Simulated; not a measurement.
All numbers below come from DFT PBE, scalar-relativistic, plane waves, PAW. All cells share a 420 eV cutoff and Γ-centred k meshes spaced about 0.3 Å⁻¹ or finer (0.25 for metals, 2π included). No spin polarisation in the final relaxations.

These are static total energies at zero pressure. All come from trial cells, and lower structures may exist.

Question: Order these relaxed structures of Be₂Re₂Ge₃P₂ by energy, lowest first, with the energy over the lowest of them.
A. Space group P-3m1 (No. 164), trigonal, a = 3.020 Å, c = 16.599 Å. Be is surrounded by 6 Ge at 2.45–2.47 Å and 6 Be at 3.02 Å; around Re lie 3 P at 2.39 Å, 3 Re at 2.83 Å and 6 Re at 3.02 Å; around Ge on a site of symmetry 3m lie 3 Be at 2.45 Å, 3 P at 2.72 Å and 6 Ge at 3.02 Å; P has 3 Re at 2.39 Å, 3 Ge at 2.72 Å and 6 P at 3.02 Å; 1 more site not described.
B. Space group P-3m1 (No. 164), trigonal, a = 3.309 Å, c = 13.506 Å. Be is surrounded by 3 Be at 1.91 Å and 6 Re at 2.42–2.44 Å; Re has 6 Be at 2.42–2.44 Å and 3 Ge at 2.63 Å; Ge on a site of symmetry 3m is surrounded by 3 Re at 2.63 Å and 3 P at 2.65 Å; P has 6 Ge at 2.50–2.65 Å; 1 more site not described.
C. Space group P4mm (No. 99), tetragonal, a = 4.254 Å, c = 7.935 Å. Around Be lie 1 Ge at 2.24 Å, 1 Re at 2.29 Å and 2 P at 2.37 Å; Re is surrounded by 1 Be at 2.29 Å, 4 P at 2.39–2.46 Å, 2 Ge at 2.78 Å and 4 Re at 3.01 Å; around Ge on a site of symmetry 2mm lie 1 Be at 2.24 Å and 2 Ge at 2.67 Å; P on its first site is surrounded by 4 Be at 2.37 Å, 4 Re at 2.46 Å and 1 Ge at 3.03 Å; 2 more sites not described.
D. Space group P-3m1 (No. 164), trigonal, a = 3.018 Å, c = 16.011 Å. Be is surrounded by 3 P at 2.26 Å and 3 Ge at 2.54 Å; Re has 6 Ge at 2.61–2.64 Å and 6 Re at 3.02 Å; Ge on a site of symmetry 3m has 3 Be at 2.54 Å, 3 Re at 2.61 Å and 6 Ge at 3.02 Å; P has 3 Be at 2.26 Å and 3 P at 2.34 Å; 1 more site not described.

Answer: B (0 meV/atom), A (45 meV/atom), C (103 meV/atom), D (148 meV/atom). Forms: B P-3m1; A P-3m1; C P4mm; D P-3m1. Counting Be, Ge or Re atoms around P (for each partner element, those within 1.25 times its shortest distance or 1.15 times the sum of covalent radii, where it is the nearest in units of that sum or under 1.3; a plus sign parts groups by distance over the sum of covalent radii; a slash parts the counts of unlike sites): B has P 6; A has P 3+3; C has P 4/4+4; D has P 3. D holds P–P nets (shortest 2.34 Å) (bonds between like non-metal atoms; other contacts aren't counted). Even the lowest lies +0.21 eV/atom against the elements.

These runs have no spin–orbit coupling, which can matter for Re. Cells relaxed within their symmetry can be saddle points. Some structure types and database cells were kept out of the candidates from the start, so a known form may be missing.

Run times: 8 of the runs behind this (PBE cell relaxation; inputs of 9 atoms) took 53 s to 3.6 min of wall time each (median 88 s), on one thread of Arm Neoverse V2. Launch command: `dft run input.yaml --threads 1 --pin off --max-ram 2560MiB --backend cpu --events-out ev --progress --plain --runs-dir out`. The hosts were shared, and the program was a development build.
